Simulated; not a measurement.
Computed with an electronic-structure code, DFT PBE, scalar-relativistic, plane waves, PAW. All cells share a 420 eV cutoff and Γ-centred k meshes spaced about 0.3 Å⁻¹ or finer (0.25 for metals, 2π included). No spin polarisation.

Relaxed structures of NbIn2Se3, with energies over the first row. Coordination counts Se atoms around In and Nb (those within 1.25 times the shortest such distance or 1.15 times the sum of covalent radii, 1.27 where that leaves under three; a plus sign parts nearer from farther groups; a slash parts the counts of unlike sites).

| # | form | sites | V (Å³/atom) | coordination | ΔE (meV/atom) |
| --- | --- | --- | --- | --- | --- |
| 1 | P-6m2 | Nb 1a; In 2i; Se 2h, 1b | 24.5 | Nb 6, In 3+3 | 0 |
| 2 | P-3m1 | Nb 1a; In 2d; Se 2d, 1b | 26.4 | Nb 6, In 3 | 46 |

A further structure, relaxed alike:

Space group Cm (No. 8). a = 10.993 Å, b = 4.788 Å, c = 7.100 Å, α = 90.00°, β = 115.71°, γ = 90.00°
```csv
atom,site,symmetry,x,y,z
Nb,2a,m,0.7105,0.5000,0.8278
In,2a,m,0.5047,0.0000,0.1332
In,2a,m,0.8708,0.5000,0.5716
Se,2a,m,0.9921,0.0000,0.4942
Se,2a,m,0.7597,0.0000,0.8286
Se,2a,m,0.6623,0.5000,0.1445
```

Question: Place it among the others.

Answer: It is the highest, 147 meV/atom above row 1, with space group Cm (No. 8) and 28.1 Å³/atom. Counting Se atoms around In and Nb, this cell has Nb 4, In 3+2/2+4 and row 1 has Nb 6, In 3+3. Around Nb lie 4 Se at 2.45–2.54 Å and 2 In at 3.01–3.03 Å; In on its first site is surrounded by 2 Se at 2.94 Å, 1 Nb at 3.01 Å and 4 Se at 3.55 Å; In on its second site has 3 Se at 2.90–2.91 Å, 1 Nb at 3.03 Å and 2 Se at 3.53 Å; Se on its first site has 1 Nb at 2.54 Å and 2 In at 2.91 Å; 2 more sites not described.

Weakly bound directions are ill-defined at this level, which has no dispersion term (P-6m2, P-3m1), and this can change margins and order among such cells. In P-6m2, P-3m1, Cm an odd number of electrons in the primitive cell allows no gap without spin; a larger cell or a magnetic state could open one. A magnetic state wasn't ruled out in cells without spin, among them P-3m1, Cm. Row 1 has imaginary phonons (to 25i cm⁻¹), so it is a saddle point at this level. A kick in its own cell came back all the same. Other cells relaxed within their symmetry can be saddle points.

Wall-clock times, where recorded: PBE cell relaxation (3 runs, 6 atoms), 73 s to 11 min each on one thread; PBE phonon run, 15 min on 3 threads. They ran on AMD EPYC 7R43 (Zen 3). Launch command of the longest: `dft run input.yaml --threads 3 --pin off --max-ram 7680MiB --backend cpu --events-out ev --progress --plain --runs-dir out`. This isn't a like-for-like benchmark. The hosts were shared, so the times are rough. The program was a development build.
